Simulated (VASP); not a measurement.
# Ta: saddle point by the improved dimer method

Ta, defect, 15 atoms in the cell. PBE, improved dimer method; PAW potentials Ta_pv (PBE set).

Path: a Ta atom hops into a neighbouring Ta vacancy; Atoms free in the vibrations (from 0): 0, 1, 2, 3, 6.

## Input

INCAR.step1:
```
PREC = Accurate
ENCUT = 250
EDIFF = 1E-7
ISMEAR = 1
SIGMA = 0.1
LREAL = F
LASPH = T
NELM = 100
ALGO = Normal
LWAVE = F
LCHARG = F
ISYM = 0
KPAR = 8
IBRION = 2
NSW = 100
ISIF = 2
EDIFFG = -0.005
POTIM = 0.5
```

INCAR.step2, as INCAR.step1 but for:
```
- EDIFF = 1E-7
- EDIFFG = -0.005
+ EDIFF = 1E-6
+ EDIFFG = -0.02
```

INCAR.step3, as INCAR.step2 but for:
```
- IBRION = 2
- NSW = 100
- ISIF = 2
- POTIM = 0.5
+ IBRION = 44
+ NSW = 300
```

INCAR.step4:
```
PREC = Accurate
ENCUT = 250
EDIFF = 1E-7
ISMEAR = 1
SIGMA = 0.1
LREAL = F
LASPH = T
NELM = 100
ALGO = Normal
LWAVE = F
LCHARG = F
ISYM = 0
KPAR = 8
IBRION = 5
NFREE = 2
POTIM = 0.015
NSW = 1
```

KPOINTS:
```
k-points
0
Gamma
  3 3 3
```

POSCAR.step1:
```
Ta
1.0
    6.6051200000      0.0000000000      0.0000000000
    0.0000000000      6.6051200000      0.0000000000
    0.0000000000      0.0000000000      6.6051200000
Ta
15
Direct
    0.5000000000      0.0000000000      0.0000000000
    0.0000000000      0.5000000000      0.0000000000
    0.0000000000      0.0000000000      0.5000000000
    0.2500000000      0.2500000000      0.2500000000
    0.5000000000      0.5000000000      0.0000000000
    0.5000000000      0.0000000000      0.5000000000
    0.7500000000      0.2500000000      0.2500000000
    0.0000000000      0.5000000000      0.5000000000
    0.2500000000      0.7500000000      0.2500000000
    0.2500000000      0.2500000000      0.7500000000
    0.5000000000      0.5000000000      0.5000000000
    0.7500000000      0.7500000000      0.2500000000
    0.7500000000      0.2500000000      0.7500000000
    0.2500000000      0.7500000000      0.7500000000
    0.7500000000      0.7500000000      0.7500000000
```

POSCAR.step2:
```
Ta
1.0
    6.6051200000      0.0000000000      0.0000000000
    0.0000000000      6.6051200000      0.0000000000
    0.0000000000      0.0000000000      6.6051200000
Ta
15
Direct
    0.5000000000      0.0000000000      0.0000000000
    0.0000000000      0.5000000000      0.0000000000
    0.0000000000      0.0000000000      0.5000000000
    0.0000000000      0.0000000000      0.0000000000
    0.5000000000      0.5000000000      0.0000000000
    0.5000000000      0.0000000000      0.5000000000
    0.7500000000      0.2500000000      0.2500000000
    0.0000000000      0.5000000000      0.5000000000
    0.2500000000      0.7500000000      0.2500000000
    0.2500000000      0.2500000000      0.7500000000
    0.5000000000      0.5000000000      0.5000000000
    0.7500000000      0.7500000000      0.2500000000
    0.7500000000      0.2500000000      0.7500000000
    0.2500000000      0.7500000000      0.7500000000
    0.7500000000      0.7500000000      0.7500000000
```

POSCAR.step3:
```
Ta                                      
1.0
    6.6051200000      0.0000000000      0.0000000000
    0.0000000000      6.6051200000      0.0000000000
    0.0000000000      0.0000000000      6.6051200000
Ta
15
Direct
    0.5145131427      0.0005948970      0.0095993174
    0.0066141530      0.5069627321      0.0076805150
    0.0022169081      0.0076310527      0.5057135079
    0.1433952233      0.1340170048      0.1322655835
    0.5074816080      0.5063105197      0.0051383859
    0.5071500059      0.0097926418      0.5076110040
    0.7612333827      0.2577283417      0.2584067902
    0.0130140079      0.5099838878      0.5068035239
    0.2577797053      0.7599700186      0.2641926910
    0.2575169354      0.2575958488      0.7613682929
    0.5056491733      0.5074500179      0.5110056208
    0.7600906065      0.7586104417      0.2603623785
    0.7497697878      0.2614258035      0.7554275731
    0.2532808291      0.7591703984      0.7604545511
    0.7569865979      0.7550740259      0.7584124381

    0.0398409536      0.0398409536      0.0398409536
    0.0398409536      0.0398409536      0.0398409536
    0.0398409536      0.0398409536      0.0398409536
   -0.5577733510     -0.5577733510     -0.5577733510
    0.0398409536      0.0398409536      0.0398409536
    0.0398409536      0.0398409536      0.0398409536
    0.0398409536      0.0398409536      0.0398409536
    0.0398409536      0.0398409536      0.0398409536
    0.0398409536      0.0398409536      0.0398409536
    0.0398409536      0.0398409536      0.0398409536
    0.0398409536      0.0398409536      0.0398409536
    0.0398409536      0.0398409536      0.0398409536
    0.0398409536      0.0398409536      0.0398409536
    0.0398409536      0.0398409536      0.0398409536
    0.0398409536      0.0398409536      0.0398409536
```

POSCAR.step4:
```
Ta
1.0
    6.6051200000      0.0000000000      0.0000000000
    0.0000000000      6.6051200000      0.0000000000
    0.0000000000      0.0000000000      6.6051200000
Ta
15
Selective dynamics
Direct
    0.5124468658      0.0046103178      0.0054830189  T T T
    0.0049358396      0.5119859100      0.0055483450  T T T
    0.0050615380      0.0048418016      0.5128139508  T T T
    0.1333867719      0.1330071437      0.1336840499  T T T
    0.5070723140      0.5065754494      0.0064585098  F F F
    0.5068162454      0.0057198054      0.5075445133  F F F
    0.7539580846      0.2610699403      0.2618553450  T T T
    0.0061021238      0.5065856465      0.5072458040  F F F
    0.2611781234      0.7537078530      0.2617235015  F F F
    0.2612401195      0.2608310366      0.7543573930  F F F
    0.4989250384      0.4988951854      0.4997609794  F F F
    0.7593802254      0.7589796713      0.2608380355  F F F
    0.7592627734      0.2600297392      0.7597583462  F F F
    0.2601040761      0.7590062588      0.7598687301  F F F
    0.7668219276      0.7664718733      0.7675016511  F F F
```

POSCAR.step5:
```
Ta
1.0
    6.6051200000      0.0000000000      0.0000000000
    0.0000000000      6.6051200000      0.0000000000
    0.0000000000      0.0000000000      6.6051200000
Ta
15
Selective dynamics
Direct
    0.5000000000      0.0000000000      0.0000000000  T T T
    0.0000000000      0.5000000000      0.0000000000  T T T
    0.0000000000      0.0000000000      0.5000000000  T T T
    0.2500000000      0.2500000000      0.2500000000  T T T
    0.5000000000      0.5000000000      0.0000000000  F F F
    0.5000000000      0.0000000000      0.5000000000  F F F
    0.7500000000      0.2500000000      0.2500000000  T T T
    0.0000000000      0.5000000000      0.5000000000  F F F
    0.2500000000      0.7500000000      0.2500000000  F F F
    0.2500000000      0.2500000000      0.7500000000  F F F
    0.5000000000      0.5000000000      0.5000000000  F F F
    0.7500000000      0.7500000000      0.2500000000  F F F
    0.7500000000      0.2500000000      0.7500000000  F F F
    0.2500000000      0.7500000000      0.7500000000  F F F
    0.7500000000      0.7500000000      0.7500000000  F F F
```

Commands (each step's output is kept before the next begins):
```
cat potpaw_PBE.64/Ta_pv/POTCAR > POTCAR
cp INCAR.step1 INCAR
cp POSCAR.step1 POSCAR
mpirun -np 8 vasp_std > vasp.out
cp INCAR.step2 INCAR
cp POSCAR.step2 POSCAR
mpirun -np 8 vasp_std > vasp.out
# the block under the positions in POSCAR is the starting axis: the straight line between the two relaxed ends
cp INCAR.step3 INCAR
cp POSCAR.step3 POSCAR
mpirun -np 8 vasp_std > vasp.out
# POSCAR: the saddle point
cp INCAR.step4 INCAR
cp POSCAR.step4 POSCAR
mpirun -np 8 vasp_std > vasp.out
# POSCAR: the relaxed minimum
cp POSCAR.step5 POSCAR
mpirun -np 8 vasp_std > vasp.out
```

## Result

- Barrier (eV): 0.953
- Barrier with zero-point energies (eV): 0.944
- Imaginary frequency (cm⁻¹): 97
- Imaginary modes at the saddle: 1
- Attempt frequency (THz): 4.3
- Force evaluations of the dimer: 33
- Largest force left (eV/Å): 0.0158

Vibrations (cm⁻¹; a negative value is imaginary):

| Mode | Minimum | Saddle |
|---|---|---|
| 1 | 144 | 160 |
| 2 | 143 | 151 |
| 3 | 142 | 142 |
| 4 | 136 | 136 |
| 5 | 136 | 132 |
| 6 | 133 | 130 |
| 7 | 127 | 116 |
| 8 | 120 | 116 |
| 9 | 120 | 105 |
| 10 | 110 | 101 |
| 11 | 103 | 90 |
| 12 | 93 | 87 |
| 13 | 89 | 84 |
| 14 | 88 | 82 |
| 15 | 82 | -97 |

Harmonic rate, classical:

| Temperature (K) | Jumps per second |
|---|---|
| 300 | 0.00042 |
| 600 | 4.3e+04 |
| 900 | 2e+07 |

The cell is Ta (16 atoms) with one Ta atom missing.

Limits: the cell holds 15 atoms, so the vacancy or interstitial meets its own images and the barrier isn't that of a lone defect; the attempt frequency counts five atoms alone, the hopping one and four around it, while all others are held.

VASP 6.6.1 took 1096 s on 8 cores (AMD EPYC 9R45 (Zen 5)), a shared host.
